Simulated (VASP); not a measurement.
# GeH (P-3m1) in VASP: settings compared, part 2 of 2

VASP 6.6.1. Earlier steps stand in the parts before.

## 3. Phonons, PBE+TS

This run uses another cell than the first one, of 17.67 Å³/atom, 0.983 times its volume.

Input file POSCAR:

```
GeH
1.0
    4.0616500000      0.0000000000      0.0000000000
   -2.0308250000      3.5174920000      0.0000000000
    0.0000000000      0.0000000000      4.9478500000
Ge H
2 2
Direct
    0.3333330000      0.6666670000      0.5737910000
    0.6666670000      0.3333330000      0.4262090000
    0.3333330000      0.6666670000      0.8860170000
    0.6666670000      0.3333330000      0.1139830000
```

Input file INCAR.step1:

```
  ALGO = Normal
  EDIFF = 1E-8
  EDIFFG = -0.002
  ENCUT = 600
  GGA = PE
  IBRION = 2
  ISIF = 3
  ISMEAR = 0
  IVDW = 2
  LASPH = True
  LCHARG = False
  LREAL = False
  LWAVE = False
  NELM = 100
  NSW = 40
  PREC = Accurate
  SIGMA = 0.05
```

Input file INCAR.step2:

```
  ALGO = Normal
  EDIFF = 1E-8
  ENCUT = 600
  GGA = PE
  IBRION = 6
  ISIF = 2
  ISMEAR = 0
  IVDW = 2
  LASPH = True
  LCHARG = False
  LREAL = False
  LWAVE = False
  NELM = 100
  NFREE = 2
  NSW = 1
  POTIM = 0.015
  PREC = Accurate
  SIGMA = 0.05
```

Input file KPOINTS:

```
k-points
0
Gamma
  9 9 6
```

Potentials or basis: VASP PAW PBE potentials, release 64 (Ge_d, H).

Launch:

```
$ cat potpaw_PBE.64/Ge_d/POTCAR potpaw_PBE.64/H/POTCAR > POTCAR
$ cp INCAR.step1 INCAR
$ mpirun -np 1 vasp_std > vasp.out
$ cp CONTCAR POSCAR
$ cp INCAR.step2 INCAR
$ mpirun -np 1 vasp_std > vasp.out
```

OUTCAR:

```text
EDIFF = 1E-8
   ENCUT = 600
   GGA = PE
   IBRION = 6
   ISIF = 2
   ISMEAR = 0
   IVDW = 2
   LASPH = True
   LREAL = False
   NELM = 100
   NFREE = 2
   NSW = 1
   POTIM = 0.015
   PREC = Accurate
  IVDW =   2

 ion  position               nearest neighbor table
   1  0.333  0.667  0.574-   3 1.55   2 2.46   2 2.46   2 2.46
   2  0.667  0.333  0.426-   4 1.55   1 2.46   1 2.46   1 2.46
   3  0.333  0.667  0.889-   1 1.55
   4  0.667  0.333  0.111-   2 1.55

  LATTYP: Found a hexagonal cell.
 ALAT       =     4.0626412778
 C/A-ratio  =     1.2094869011

  Lattice vectors:

 A1 = (   4.0626412778,  -0.0000000000,   0.0000000000)
 A2 = (  -2.0313206389,   3.5183504717,   0.0000000000)
 A3 = (   0.0000000000,   0.0000000000,   4.9137114093)

Analysis of symmetry for initial positions (statically):
=====================================================================
 Subroutine PRICEL returns:
 Original cell was already a primitive cell.
[... 1118 lines left out ...]
  FREE ENERGIE OF THE ION-ELECTRON SYSTEM (eV)
  ---------------------------------------------------
  free  energy   TOTEN  =       -15.9065078664 eV

  energy  without entropy=      -15.9065078664  energy(sigma->0) =      -15.90650787

 INTERNAL STRAIN TENSORS FROM DISPLACED ATOMS
 ============================================

 INTERNAL STRAIN TENSOR FOR ION    1 for displacements in x,y,z  (eV/Angst):
          X           Y           Z          XY          YZ          ZX
  --------------------------------------------------------------------------------
  x     0.00000     0.00000     0.00000    -7.54502     0.00000    -5.58274
  y    -7.54502     7.54501    -0.00000     0.00000    -5.58273     0.00000
  z    -5.60858    -5.60858    17.26578     0.00000    -0.00000     0.00000

 INTERNAL STRAIN TENSOR FOR ION    4 for displacements in x,y,z  (eV/Angst):
          X           Y           Z          XY          YZ          ZX
  --------------------------------------------------------------------------------
  x     0.00000    -0.00000     0.00000     0.35545    -0.00000     2.33489
  y     0.35545    -0.35545     0.00000    -0.00000     2.33489    -0.00000
  z    -0.81200    -0.81200    22.95950     0.00000    -0.00000    -0.00000

 Eigenvectors and eigenvalues of the dynamical matrix
 ----------------------------------------------------

   1 f  =   61.255663 THz   384.880681 2PiTHz 2043.268979 cm-1   253.332952 meV
             X         Y         Z           dx          dy          dz
     -0.000002  2.345568  2.822519     0.000000    0.000000    0.075845
      2.031323  1.172782  2.091193    -0.000000    0.000000   -0.075845
     -0.000002  2.345568  4.367623    -0.000000   -0.000000   -0.703027
      2.031323  1.172782  0.546088     0.000000   -0.000000    0.703027
[... 71 lines left out ...]
  12 f/i=    0.002952 THz     0.018550 2PiTHz    0.098480 cm-1     0.012210 meV
             X         Y         Z           dx          dy          dz
     -0.000002  2.345568  2.822519    -0.702270   -0.007090    0.000000
      2.031323  1.172782  2.091193    -0.702270   -0.007090    0.000000
     -0.000002  2.345568  4.367623    -0.082259   -0.000831    0.000000
      2.031323  1.172782  0.546088    -0.082259   -0.000831    0.000000

 ELASTIC MODULI CONTR FROM IONIC RELAXATION (kBar)
 Direction    XX          YY          ZZ          XY          YZ          ZX
 --------------------------------------------------------------------------------
 XX        -210.5386     47.4052     -2.5026      0.0000   -141.4474     -0.0000
 YY          47.4052   -210.5386     -2.5026     -0.0000    141.4474     -0.0000
 ZZ          -2.5026     -2.5026  -1627.5205      0.0000      0.0000      0.0000
 XY           0.0000     -0.0000      0.0000   -128.9719      0.0000   -141.4474
 YZ        -141.4474    141.4474      0.0000      0.0000   -264.0833     -0.0000
 ZX          -0.0000     -0.0000      0.0000   -141.4474     -0.0000   -264.0831
 --------------------------------------------------------------------------------
```

OUTCAR.step1:

```text
EDIFF = 1E-8
   EDIFFG = -0.002
   ENCUT = 600
   GGA = PE
   IBRION = 2
   ISIF = 3
   ISMEAR = 0
   IVDW = 2
   LASPH = True
   LREAL = False
   NELM = 100
   NSW = 40
   PREC = Accurate
  IVDW =   2
[... 968 lines left out ...]

  Hirshfeld charges:
            ion         q(e)
   ------------------------------
      1     Ge       0.06161826
      2     Ge       0.06161826
      3     H       -0.06161826
      4     H       -0.06161826

  Tkatchenko/Scheffler method for vdW energy calculation
[... 31 lines left out ...]
  FREE ENERGIE OF THE ION-ELECTRON SYSTEM (eV)
  ---------------------------------------------------
  free  energy   TOTEN  =       -15.9086220612 eV

  energy  without entropy=      -15.9086220612  energy(sigma->0) =      -15.90862206

 reached required accuracy - stopping structural energy minimisation
```

It took 12 min on 1 thread of Intel Xeon 6975P-C (Granite Rapids), shared host; peak memory 0.67 GiB.

What came out:

```yaml
Relaxed_volume: 17.56 Å³/atom
Relaxed_cell: a = 4.063 Å, b = 4.063 Å, c = 4.914 Å, α = 90.00°, β = 90.00°, γ = 120.00°
Space_group_after_relaxing_to_0.05_Å: P-3m1 (No. 164)
Hirshfeld_charges: Ge +0.06; H -0.06 e
Highest_phonon_frequency_at_Γ_LO-TO_splitting_left_out: 2043 cm⁻¹
Dispersion_energy_per_atom: -0.131 eV
```

Step by step:
```tsv
step	energy change (eV)	largest force (eV/Å)	pressure (GPa)	volume (Å³)
1	0.0000	0.0119	0.01	70.69
2	0.0000	0.0120	-0.01	70.70
3	-0.0001	0.0130	-0.05	70.71
4	-0.0001	0.0108	-0.06	70.70
5	-0.0002	0.0039	-0.07	70.67
6	-0.0003	0.0168	-0.09	70.60
7	-0.0003	0.0165	-0.08	70.59
8	-0.0003	0.0155	-0.07	70.54
9	-0.0004	0.0133	-0.05	70.45
10	-0.0005	0.0090	-0.01	70.28
11	-0.0005	0.0095	0.01	70.21
12	-0.0006	0.0122	0.02	70.21
13	-0.0006	0.0206	0.03	70.21
14	-0.0006	0.0102	0.01	70.22
15	-0.0006	0.0085	0.01	70.23
16	-0.0006	0.0050	0.00	70.23
17	-0.0006	0.0019	-0.02	70.24
18	-0.0006	0.0009	0.00	70.24
19	-0.0006	0.0005	-0.01	70.24
```

Final structure:
```
CELL_PARAMETERS angstrom
4.06264 0.00000 0.00000
-2.03132 3.51835 0.00000
0.00000 0.00000 4.91371
ATOMIC_POSITIONS crystal
Ge 0.33333 0.66667 0.57442
Ge 0.66667 0.33333 0.42558
H 0.33333 0.66667 0.88886
H 0.66667 0.33333 0.11114
```

Phonon frequencies in cm⁻¹ (negative: imaginary):
| q point | frequencies |
| --- | --- |
| (0.000, 0.000, 0.000) | 0 0 0 224 287 287 450 450 669 669 2028 2043 |

## 4. Phonons, vdW-DF-cx

This run uses another cell than the first one, of 17.82 Å³/atom, 0.991 times its volume.

Input file POSCAR:

```
GeH
1.0
    4.0275760000      0.0000000000      0.0000000000
   -2.0137880000      3.4879830000      0.0000000000
    0.0000000000      0.0000000000      5.0726630000
Ge H
2 2
Direct
    0.3333330000      0.6666670000      0.5721060000
    0.6666670000      0.3333330000      0.4278940000
    0.3333330000      0.6666670000      0.8775380000
    0.6666670000      0.3333330000      0.1224630000
```

Input file INCAR.step1:

```
  PREC = Accurate
  ENCUT = 600
  EDIFF = 1E-8
  ISMEAR = 0
  SIGMA = 0.05
  LREAL = F
  LASPH = T
  NELM = 60
  ALGO = Normal
  ISIF = 3
  LWAVE = F
  LCHARG = F
  GGA = CX
  LUSE_VDW = T
  AGGAC = 0.0
  IBRION = 2
  NSW = 40
  EDIFFG = -0.002
```

Input file INCAR.step2:

```
  PREC = Accurate
  ENCUT = 600
  EDIFF = 1E-8
  ISMEAR = 0
  SIGMA = 0.05
  LREAL = F
  LASPH = T
  NELM = 60
  ALGO = Normal
  ISIF = 2
  LWAVE = F
  LCHARG = F
  GGA = CX
  LUSE_VDW = T
  AGGAC = 0.0
  IBRION = 6
  NFREE = 2
  POTIM = 0.015
  NSW = 1
```

Input file KPOINTS:

```
regular mesh
0
Gamma
  9 9 6
```

Potentials or basis: VASP PAW PBE potentials, release 64 (Ge_d, H).

Launch:

```
$ cat potpaw_PBE.64/Ge_d/POTCAR potpaw_PBE.64/H/POTCAR > POTCAR
$ cp INCAR.step1 INCAR
$ mpirun -np 1 vasp_std > vasp.out
$ cp CONTCAR POSCAR
$ cp INCAR.step2 INCAR
$ mpirun -np 1 vasp_std > vasp.out
```

OUTCAR:

```text
PREC = Accurate
   ENCUT = 600
   EDIFF = 1E-8
   ISMEAR = 0
   LREAL = F
   LASPH = T
   NELM = 60
   ISIF = 2
   GGA = CX
   IBRION = 6
   NFREE = 2
   POTIM = 0.015
   NSW = 1

 ion  position               nearest neighbor table
   1  0.333  0.667  0.573-   3 1.55   2 2.44   2 2.44   2 2.44
   2  0.667  0.333  0.427-   4 1.55   1 2.44   1 2.44   1 2.44
   3  0.333  0.667  0.880-   1 1.55
   4  0.667  0.333  0.120-   2 1.55

  LATTYP: Found a hexagonal cell.
 ALAT       =     4.0252874485
 C/A-ratio  =     1.2507888643

  Lattice vectors:

 A1 = (   4.0252874485,   0.0000000000,   0.0000000000)
 A2 = (  -2.0126437243,   3.4860010565,  -0.0000000000)
 A3 = (   0.0000000000,   0.0000000000,   5.0347847162)

[... 1055 lines left out ...]
  -------------------------------------------------------------------------------------
  Total       -0.0047989     -0.0047989      0.3532997      0.0000000      0.0000000      0.0000000
  in kB       -0.1088290     -0.1088290      8.0121402      0.0000000      0.0000000      0.0000000
  external PRESSURE =       2.5981607 kB  Pullay stress =       0.0000000 kB
[... 23 lines left out ...]
  energy  without entropy=       -8.7096589306  energy(sigma->0) =       -8.70965893

Total vdW correction in eV:      5.9388009

 INTERNAL STRAIN TENSORS FROM DISPLACED ATOMS
 ============================================

 INTERNAL STRAIN TENSOR FOR ION    1 for displacements in x,y,z  (eV/Angst):
          X           Y           Z          XY          YZ          ZX
  --------------------------------------------------------------------------------
  x     0.00000    -0.00000     0.00000    -7.87565    -0.00000    -6.03282
  y    -7.87565     7.87565     0.00000    -0.00000    -6.03282     0.00000
  z    -5.81485    -5.81485    16.70305     0.00000     0.00000    -0.00000

 INTERNAL STRAIN TENSOR FOR ION    4 for displacements in x,y,z  (eV/Angst):
          X           Y           Z          XY          YZ          ZX
  --------------------------------------------------------------------------------
  x     0.00000     0.00000     0.00000     0.31975    -0.00000     2.42493
  y     0.31975    -0.31975    -0.00000     0.00000     2.42494     0.00000
  z    -0.57480    -0.57480    22.95752    -0.00000    -0.00000     0.00000

 Eigenvectors and eigenvalues of the dynamical matrix
 ----------------------------------------------------

   1 f  =   60.557429 THz   380.493549 2PiTHz 2019.978406 cm-1   250.445291 meV
             X         Y         Z           dx          dy          dz
     -0.000002  2.324002  2.883207    -0.000000   -0.000000    0.076460
      2.012646  1.161999  2.151578     0.000000    0.000000   -0.076460
     -0.000002  2.324002  4.431923     0.000000    0.000000   -0.702961
      2.012646  1.161999  0.602866    -0.000000   -0.000000    0.702961
[... 71 lines left out ...]
  12 f/i=    0.014092 THz     0.088541 2PiTHz    0.470051 cm-1     0.058279 meV
             X         Y         Z           dx          dy          dz
     -0.000002  2.324002  2.883207    -0.702371   -0.001397    0.000000
      2.012646  1.161999  2.151578    -0.702371   -0.001397    0.000000
     -0.000002  2.324002  4.431923    -0.081685   -0.000162    0.000000
      2.012646  1.161999  0.602866    -0.081685   -0.000162    0.000000

 ELASTIC MODULI CONTR FROM IONIC RELAXATION (kBar)
 Direction    XX          YY          ZZ          XY          YZ          ZX
 --------------------------------------------------------------------------------
 XX        -226.4056     38.7685    -35.2392     -0.0000   -146.8991      0.0000
 YY          38.7685   -226.4056    -35.2392     -0.0000    146.8990     -0.0000
 ZZ         -35.2392    -35.2392  -1673.3149     -0.0000      0.0000     -0.0000
 XY          -0.0000     -0.0000     -0.0000   -132.5870      0.0000   -146.8990
 YZ        -146.8991    146.8990      0.0000      0.0000   -281.1245      0.0000
 ZX           0.0000     -0.0000     -0.0000   -146.8990      0.0000   -281.1240
 --------------------------------------------------------------------------------
```

It took 44 min on 1 thread of Intel Xeon Platinum 8488C (Sapphire Rapids), shared host; peak memory 0.7 GiB.

Results:

- Relaxed volume: 17.66 Å³/atom
- Relaxed cell: a = 4.025 Å, b = 4.025 Å, c = 5.035 Å, α = 90.00°, β = 90.00°, γ = 120.00°
- Space group after relaxing (to 0.05 Å): P-3m1 (No. 164)
- Highest phonon frequency at Γ, LO-TO splitting left out: 2020 cm⁻¹

The path:
```tsv
step	energy change (eV)	largest force (eV/Å)	pressure (GPa)	volume (Å³)
1	0.0000	0.0044	-0.09	71.26
2	0.0000	0.0113	-0.01	71.15
3	0.0000	0.0111	-0.01	71.16
4	0.0000	0.0101	0.01	71.11
5	0.0000	0.0046	0.00	71.13
6	0.0000	0.0035	0.00	71.13
7	0.0000	0.0002	-0.02	71.12
8	0.0000	0.0022	-0.01	71.11
9	-0.0001	0.0094	0.00	71.07
10	-0.0001	0.0092	0.01	71.07
11	-0.0001	0.0084	0.00	71.05
12	-0.0001	0.0075	0.01	71.02
13	-0.0001	0.0067	0.03	70.95
14	-0.0001	0.0052	0.06	70.81
15	-0.0001	0.0040	0.05	70.80
16	-0.0001	0.0059	0.04	70.75
17	-0.0001	0.0109	0.01	70.67
18	-0.0001	0.0014	0.00	70.65
```

Final structure:
```
CELL_PARAMETERS angstrom
4.02529 0.00000 0.00000
-2.01264 3.48600 0.00000
0.00000 0.00000 5.03478
ATOMIC_POSITIONS crystal
Ge 0.33333 0.66667 0.57266
Ge 0.66667 0.33333 0.42734
H 0.33333 0.66667 0.88026
H 0.66667 0.33333 0.11974
```

Phonon frequencies in cm⁻¹ (negative: imaginary):
```csv
q point,frequencies
"(0.000, 0.000, 0.000)",0 0 0 225 292 292 451 451 679 679 2009 2020
```

Caveat: the PAW data sets were made with another functional, which shifts forces and pressure a little.
